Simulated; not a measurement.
# Polymorphs of AlCrBN₂

The calculation used an electronic-structure code, DFT PBE, scalar-relativistic, plane waves, PAW. All cells share a 420 eV cutoff and Γ-centred k meshes spaced at most about 0.3 Å⁻¹ (about 0.25 or finer for metals, 2π included). Spin is collinear in cells that carry moments; the others ran without spin or lost their moments.

Formation energies are uncorrected and refer to the elements' standard structures at the same level (N₂ as a molecule).

These are static total energies at zero pressure. The comparison covers the computed candidates alone. Another magnetic order may lie lower.

Invented guesses were relaxed alike, and ends that match in structure, energy and magnetic state were merged. ΔE counts from the first row. Coordination counts N atoms around Al, B and Cr (those within 1.25 times the shortest such distance or 1.15 times the sum of covalent radii; a plus sign parts nearer from farther groups; the shortest distance is added where it is long for a bond). The ends were matched against large subsets of the Crystallography Open Database and the Materials Project, so a missing match doesn't prove that a structure is unreported.

```tsv
#	reached from	type and space group	atoms	Å³/atom	coordination	ΔE (meV/atom)	gap on mesh (eV)	moments	in databases
1	random cell	P4/mmm (No. 123)	5	15.3	Al 8 from 3.0 Å, Cr 2, B 2	0	0.00	none	no match
2	random cell	P4/mmm (No. 123)	5	8.9	Al 8 from 2.5 Å, Cr 8, B 2	625	0.00	parallel, 0.7 μB	no match
3	random cell	P-6m2 (No. 187)	5	18.3	Al 6+6 from 3.3 Å, Cr 2, B 6 from 2.8 Å	1063	0.00	parallel, 1.4 μB	no match
4	ErBPd2Rh type (P4/mmm)	P4/mmm (No. 123)	5	11.4	Al 4, Cr 8 from 2.8 Å, B 8 from 2.8 Å	1179	0.00	opposed, unequal moments (Cr +3.1, B -0.1, N -0.3 μB)	no match
5	ErBPd2Rh type (P4/mmm)	P4/mmm (No. 123)	5	14.4	Al 4, Cr 8 from 3.4 Å, B 8 from 3.4 Å	1453	0.00	parallel, 3.0 μB, with smaller opposite ones on B	no match
```

The lowest: Space group P4/mmm (No. 123), tetragonal, a = 3.510 Å, c = 6.208 Å. Around Al lie 4 Cr at 2.48 Å; around Cr lie 2 N at 1.77 Å and 4 Al at 2.48 Å; around B lie 2 N at 1.33 Å; N is surrounded by 1 B at 1.33 Å and 1 Cr at 1.77 Å. Its energy over the elements is +0.11 eV/atom. It can't be a ground state, since the elements alone are lower. An observed structure of this formula, if there is one, may be missing.

```xyz
5
Lattice="3.5099 0.0000 0.0000 0.0000 3.5099 0.0000 0.0000 0.0000 6.2082" Properties=species:S:1:pos:R:3 pbc="T T T"
Al    0.0000    0.0000    3.1041
Cr    1.7549    1.7549    3.1041
B     1.7549    1.7549    0.0000
N     1.7549    1.7549    4.8745
N     1.7549    1.7549    1.3336
```

The second: Space group P4/mmm (No. 123), tetragonal, a = 2.862 Å, c = 5.406 Å. Al has 4 B at 2.02 Å, 8 N at 2.55 Å and 2 Cr at 2.70 Å; Cr is surrounded by 8 N at 2.33 Å, 2 Al at 2.70 Å and 4 Cr at 2.86 Å; B has 2 N at 1.54 Å and 4 Al at 2.02 Å; N has 1 B at 1.54 Å, 1 N at 2.32 Å and 4 Cr at 2.33 Å. The shortest distance is 1.33 Å (B–N) in the first and 1.54 Å (B–N) in the second. Cells relaxed within their symmetry can be saddle points. Some structure types and database cells were kept out of the candidates from the start, so a known form may be missing.
